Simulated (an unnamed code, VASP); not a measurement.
Two plane-wave programs on Co

The input INCAR:

```
SYSTEM = Co
PREC     = Accurate       ! precision mode
ENCUT    = 520            ! plane-wave cutoff, eV
EDIFF    = 1E-6           ! SCF threshold, eV
ISMEAR   = -1             ! smearing method
SIGMA    = 0.1            ! smearing width, eV
LREAL    = .FALSE.        ! projectors in reciprocal space
LASPH    = .TRUE.         ! aspherical terms in the spheres
NELM     = 60             ! most SCF steps
ALGO     = Normal         ! electronic algorithm
ISIF     = 2              ! what is computed and relaxed
LWAVE    = .FALSE.        ! write WAVECAR
LCHARG   = .FALSE.        ! write CHGCAR
GGA      = PE             ! functional
NBANDS   = 16             ! bands
```

File KPOINTS:

```
regular mesh
0
G
  24 24 13
  0 0 0
```

POSCAR

```
Co
1.0
    2.4583938885      0.0000000000      0.0000000000
   -1.2291969442      2.1290315600      0.0000000000
    0.0000000000      0.0000000000      3.9606905031
Co
2
Direct
    0.3333333333      0.6666666667      0.2500000000
    0.6666666667      0.3333333333      0.7500000000
```

Input for the unnamed code:

```yaml
crystal:
  lattice:
    - [2.4583938885, 0.0, 0.0]
    - [-1.2291969442, 2.12903156, 0.0]
    - [0.0, 0.0, 3.9606905031]
  atoms:
    - { symbol: Co, position: [0.3333333333, 0.6666666667, 0.25] }
    - { symbol: Co, position: [0.6666666667, 0.3333333333, 0.75] }
hamiltonian:
  xc: pbe
  pseudopotentials:
    kind: paw
    paw:
      Co: "pseudopotentials/Co.paw"
basis:
  ecutwfc: 420
  fft_grid_basis: typed
kpoints:
  mp_grid: { grid: [24, 24, 13], shift: [0, 0, 0] }
magnetization:
  spin_polarized: false
scf:
  occupations: { method: fermi_dirac, width: 0.1 }
output:
  stress: true
```

Alike in both runs: task single point; functional PBE; k mesh 24 × 24 × 13; occupations fermi-dirac, width 0.1 eV; no spin polarisation.

|  | VASP | unnamed code |
| --- | --- | --- |
| version | VASP 6.6.1 | unnamed code |
| potentials or method | VASP PAW PBE potentials, release 64 (Co) | plane waves (420 eV) with PAW, scalar-relativistic |
| plane-wave cutoff (eV) | 520 | 420 |
| valence electrons in the cell | 18 | 34 |

The unnamed code gave:

* pressure (GPa): -0.1
* largest component of the traceless stress (GPa): 0.00

Question: Which values does VASP return?

Answer: Pressure (GPa): -0.5; largest component of the traceless stress (GPa): 0.06.

The two sets of potentials don't hold the same shells in valence.

Caveats: the run has no spin polarisation. Spin polarisation is off, so any magnetic state and its effect on volume and gap are missing.
